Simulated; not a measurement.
**17O NMR of the central transition in ZrO2**

Cell: a measured structure from the Crystallography Open Database (COD), its atoms then relaxed with PBE in this cell.

Space group P2_1/c (No. 14); a = 5.1477, b = 5.2096, c = 5.3164 Å, β = 99.21°.

```
site  Wyckoff  site symmetry       x       y       z
  Zr       4e              1  0.2766  0.0422  0.2097
  O5       4e              1  0.0710  0.3372  0.3405
  O9       4e              1  0.4480  0.7578  0.4792
```

One atom of each set is listed.

Level of theory: DFT, r2SCAN, plane waves and PAW (field gradients read without the response of the frozen cores, which leaves them typically 4 to 6 % off), scalar-relativistic, 500 eV cutoff, Γ-centred 5×5×5 k-points, Fermi–Dirac smearing 0.02 eV.

17O has I = 5/2 and Q = -25.58 mb (Pyykkö 2018); at 9.4 T its Larmor frequency is ν₀ = 54.3 MHz. Only the quadrupole interaction is simulated: positions count from each site's isotropic chemical shift, and J coupling is left out, as are shift anisotropy and dipolar coupling, which fast spinning averages.

Question: Give C_Q, η, the quadrupolar product P_Q = |C_Q|(1 + η²/3)^½, the second-order isotropic shift and the breadth of the pattern (fast magic-angle spinning) for each O site.

Answer: 

| site | first shell | C_Q (MHz) | η | P_Q (MHz) | δ_QIS (ppm) | breadth (kHz) |
| --- | --- | --- | --- | --- | --- | --- |
| O5 | 3 Zr at 2.05–2.17 Å | -0.669 | 0.87 | 0.749 | -1.14 | 0.139 |
| O9 | 4 Zr at 2.15–2.25 Å | -0.720 | 0.82 | 0.798 | -1.30 | 0.159 |

δ_QIS = −(ν_Q²/30ν₀²)[I(I+1) − 3/4](1 + η²/3) × 10⁶ ppm with ν_Q = 3|C_Q|/[2I(2I−1)]; it falls as 1/B₀² in ppm, and the breadth as 1/B₀ in kHz.

Without spin–orbit coupling (the program notes it for Zr) the gradients can shift by some per cent, and by up to a factor of two, as the program warns.

Timing: the run behind this (12 atoms in its input) needed 23 s of wall time on one thread of Intel Xeon 6975P-C (Granite Rapids), with a peak memory of 0.88 GiB. The command was `dft run input.yaml --threads 1 --pin off --max-ram 3072MiB --backend cpu --events-out ev --progress --plain --runs-dir out`. The host was shared, and the program was a development build.
